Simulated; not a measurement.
Theory: DFT PBE, scalar-relativistic, plane waves, PAW. Settings: cutoff 420 eV, Γ-centred meshes spaced at most about 0.3 Å⁻¹, and about 0.25 Å⁻¹ or finer for metals (2π included), Gaussian smearing. No spin polarisation.

These are static total energies at zero pressure.

Question: Order these relaxed structures of Sc₂InN₂ by energy, lowest first, with the energy over the lowest of them.
A.

```xyz
5
Lattice="-2.1266 2.1266 5.6473 2.1266 -2.1266 5.6473 2.1266 2.1266 -5.6473" Properties=species:S:1:pos:R:3 pbc="T T T"
Sc    0.0000    2.1266    2.8237
Sc    2.1266    0.0000    2.8237
In    0.0000    0.0000    0.0000
N     0.0000    0.0000    2.5365
N     0.0000    0.0000    8.7581
```

B.

```xyz
5
Lattice="1.7460 1.0081 7.9882 -1.7460 1.0081 7.9882 0.0000 -2.0161 7.9882" Properties=species:S:1:pos:R:3 pbc="T T T"
Sc    0.0000    0.0000   14.0808
Sc    0.0000    0.0000    8.8142
In    0.0000    0.0000    3.3592
N     0.0000    0.0000   16.1849
N     0.0000    0.0000    5.5718
```

Answer: B (0 meV/atom), A (327 meV/atom). Forms: B R3m; A I4/mmm. Counting N atoms around In and Sc (those within 1.25 times the shortest such distance or 1.15 times the sum of covalent radii; the shortest distance is added where it is long for a bond; a slash parts the counts of unlike sites): B has Sc 3/4, In 1; A has Sc 4, In 2 from 2.5 Å. Origin: A, invented; B, invented, then shaken at random and relaxed again.

A magnetic state wasn't ruled out in cells without spin, among them R3m, I4/mmm. Cells relaxed within their symmetry can be saddle points. Some candidate types were left out of the draw beforehand, so a known form may be missing.
